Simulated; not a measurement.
Computed with DFT PBE, scalar-relativistic, plane waves, PAW. Settings: cutoff 420 eV, Γ-centred meshes spaced at most about 0.3 Å⁻¹, and about 0.25 Å⁻¹ or finer for metals (2π included), Gaussian smearing. No spin polarisation.

All energies are static (0 K, no zero-point motion).

Two forms of Nb2SiN2 were relaxed alike.

A.

Space group P-3m1 (No. 164). a = 3.173 Å, b = 3.173 Å, c = 9.634 Å, α = 90.00°, β = 90.00°, γ = 120.00°
```csv
atom,site,symmetry,x,y,z
Nb,2d,3m.,0.3333,0.6667,0.2722
Si,1b,-3m.,0.0000,0.0000,0.5000
N,2d,3m.,0.3333,0.6667,0.8105
```

B.

Space group Cmmm (No. 65). a = 6.233 Å, b = 7.178 Å, c = 2.864 Å, α = 90.00°, β = 90.00°, γ = 90.00°
| atom | site | symmetry | x | y | z |
| --- | --- | --- | --- | --- | --- |
| Nb | 4j | m2m | 0.5000 | 0.8226 | 0.5000 |
| Si | 2a | mmm | 0.0000 | 0.0000 | 0.0000 |
| N | 4g | 2mm | 0.6856 | 0.0000 | 0.0000 |

Question: Which is lower in energy, and by how much?

Answer: A is lower, by 0.31 eV/atom. A has space group P-3m1 (No. 164), 16.8 Å³/atom and no gap on its mesh; B has space group Cmmm (No. 65), 12.8 Å³/atom and no gap. The shortest distance is 2.00 Å (Nb–N) in A and 1.96 Å (Si–N) in B. In A, Nb is surrounded by 3 N at 2.00 Å and 3 Si at 2.86 Å; Si has 6 Nb at 2.86 Å and 6 Si at 3.17 Å; N has 3 Nb at 2.00 Å. In B, Nb has 4 N at 2.24 Å, 1 Nb at 2.55 Å, 2 Si at 2.72 Å and 2 Nb at 2.86 Å; Si is surrounded by 2 N at 1.96 Å and 4 Nb at 2.72 Å; around N lie 1 Si at 1.96 Å, 4 Nb at 2.24 Å and 1 N at 2.31 Å. Both come from invented guesses. Shaken at random and relaxed again, A came back. The lowest form computed isn't among them: it has space group P-3m1 (No. 164), 13.6 Å³/atom and lies 82 meV/atom below the best shown.

Weakly bound directions are ill-defined at this level, which has no dispersion term (P-3m1), and this can change margins and order among such cells. Cells without such a test can be saddle points. Some structure types and database cells were kept out of the candidates from the start, so a known form may be missing.
